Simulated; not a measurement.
**What internal relaxation does to the elastic constants of Ga2AsN**

All numbers below come from DFT PBEsol, scalar-relativistic, plane waves, PAW. Settings: 420 eV plane-wave cutoff, Γ-centred 12×12×8 mesh, Fermi-Dirac smearing of 0.15 eV. No spin polarisation.

Relaxed structure:
```
Ga As N
1.0
     3.56695    0.00000    0.00000
    -1.78348    3.08907    0.00000
     0.00000    0.00000    6.02921
Ga As N
2 1 1
Direct
  0.33333 0.66667 0.95715
  0.66667 0.33333 0.55089
  0.33333 0.66667 0.36588
  0.66667 0.33333 0.87408
```

The cell was built by swapping an element in a database structure (itself possibly hypothetical) and relaxing; it need not be the stable form of this composition. In a metal, frequencies and elastic constants depend on the k mesh and the smearing, soft modes and shear constants most.

Clamped-ion constants (GPa, Voigt order; atoms follow the strain homogeneously):
C11 = 196.9, C12 = 51.5, C13 = 45.2, C14 = -21.3, C22 = 196.9, C23 = 45.2, C24 = 21.3, C33 = 251.1, C44 = 59.9, C55 = 59.9, C56 = -21.3, C66 = 72.7 GPa; the others vanish.

**Question.** What are the constants once the atoms relax in each strained cell?

**Answer.**
C11 = 147.4, C12 = 71.8, C13 = 55.6, C14 = 2.9, C22 = 147.4, C23 = 55.6, C24 = -2.9, C33 = 210.2, C44 = 41.4, C55 = 41.4, C56 = 2.9, C66 = 37.8 GPa; the others vanish.
The Voigt shear modulus goes from 72.0 to 45.6 GPa and the Voigt bulk modulus from 103.2 to 96.8 GPa. Relaxation subtracts ΛᵀK⁻¹Λ/V, with Λ the forces that a strain puts on the atoms and K the zone-centre force constants. At a stable cell this can only lower the diagonal constants, and it acts only for strains that share their symmetry with an optical mode; elsewhere, and where the coupling is weak, the constants hardly move.

Cost: 2 runs of about 19 core-minutes in all, on Arm Neoverse V1, Intel Xeon 6975P-C (Granite Rapids) (shared hosts).